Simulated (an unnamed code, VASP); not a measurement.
## SnS in VASP and in the unnamed code

The input INCAR:

```
PREC     = Accurate       # precision mode
ENCUT    = 600            # plane-wave cutoff, eV
EDIFF    = 1E-6           # SCF threshold, eV
ISMEAR   = -1             # smearing method
SIGMA    = 0.05           # smearing width, eV
LREAL    = False          # projectors in reciprocal space
LASPH    = True           # aspherical terms in the spheres
NELM     = 100            # most SCF steps
ALGO     = Fast           # electronic algorithm
ISIF     = 3              # what is computed and relaxed
LWAVE    = False          # write WAVECAR
LCHARG   = False          # write CHGCAR
GGA      = RE             # functional
IBRION   = 2              # ionic algorithm
NSW      = 40             # ionic steps
EDIFFG   = -0.005         # ionic threshold
```

KPOINTS

```
regular mesh
0
Gamma
  8 8 7
```

Contents of POSCAR:

```
SnS
1.0
    2.2852300000     -2.7595200000      0.0000000000
    2.2852300000      2.7595200000      0.0000000000
    0.0000000000      0.0000000000      3.6137600000
Sn S
1 1
Direct
    0.0000000000      0.0000000000      0.0000000000
    0.5000000000      0.5000000000      0.5000000000
```

Contents of input.yaml:

```yaml
crystal:
  lattice:
    - [2.28523, -2.75952, 0.0]
    - [2.28523, 2.75952, 0.0]
    - [0.0, 0.0, 3.61376]
  atoms:
    - { symbol: Sn, position: [0.0, 0.0, 0.0] }
    - { symbol: S, position: [0.5, 0.5, 0.5] }
hamiltonian:
  xc: revpbe
  pseudopotentials: { kind: paw }
kpoints:
  mp_grid: { grid: [8, 8, 7] }
scf:
  occupations: { method: fermi_dirac, width: 0.05 }
output:
  forces: true
  stress: true
  eigenvalues: true
  write_density: true
  write_potential: true
  elf: true
  volumetric_format: npy
relax:
  f_tol: 0.01
  max_steps: 40
  cell: { stress_tol: 0.05 }
```

The cell was built by a generator and needn't be a form met in nature.

Alike in both runs: task relaxation of cell and atoms; functional revPBE; k mesh 8 × 8 × 7; occupations fermi-dirac, width 0.05 eV; no spin polarisation.

|  | VASP | unnamed code |
| --- | --- | --- |
| version | VASP 6.6.1 | unnamed code |
| potentials or method | VASP PAW PBE potentials, release 64 (Sn_d, S) | unnamed-code PAW |
| plane-wave cutoff (eV) | 600 | 420 |
| valence electrons in the cell | 20 | 20 |

|  | VASP | unnamed code | unnamed code less VASP |
| --- | --- | --- | --- |
| gap on the k mesh at the Fermi level, each at its own relaxed structure (eV) | none | none | - |
| relaxed volume (Å³/atom) | 24.39 | 24.43 | +0.036 |
| relaxed cell length with the largest relative difference (Å) | 3.697 | 3.699 | +0.0025 |
| energy change over the relaxation (meV/atom) | -6 | -7 | -0.6 |

A gap of «none» marks a metal or a gap that the smearing closes.

Caveats: the PAW data sets were made with another functional, which shifts forces and pressure a little (VASP); the plane-wave basis is chosen anew once the cell has moved, so the energies of steps on either side of that aren't comparable (unnamed code); the PAW data sets come from PBE, with cores solved anew for the run's functional, which leaves a small shift of forces and pressure (unnamed code).

How long it took:

|  | VASP | unnamed code |
| --- | --- | --- |
| wall time | not given | 13 s |
| run on | 1 core | 2 threads |
| processor | Intel Xeon 6975P-C (Granite Rapids) | Arm Neoverse V2 |
| launch command | `mpirun -np 1 vasp_std > vasp.out` | `dft run input.yaml --threads 2 --pin off --max-ram 5632MiB --backend cpu --events-out ev --progress --plain --runs-dir out` |

Each run was timed once on a shared host, so it is rough. The unnamed code's time covers its whole relaxation, of 9 steps. The unnamed code was a development build. These times show the scale of the cost.
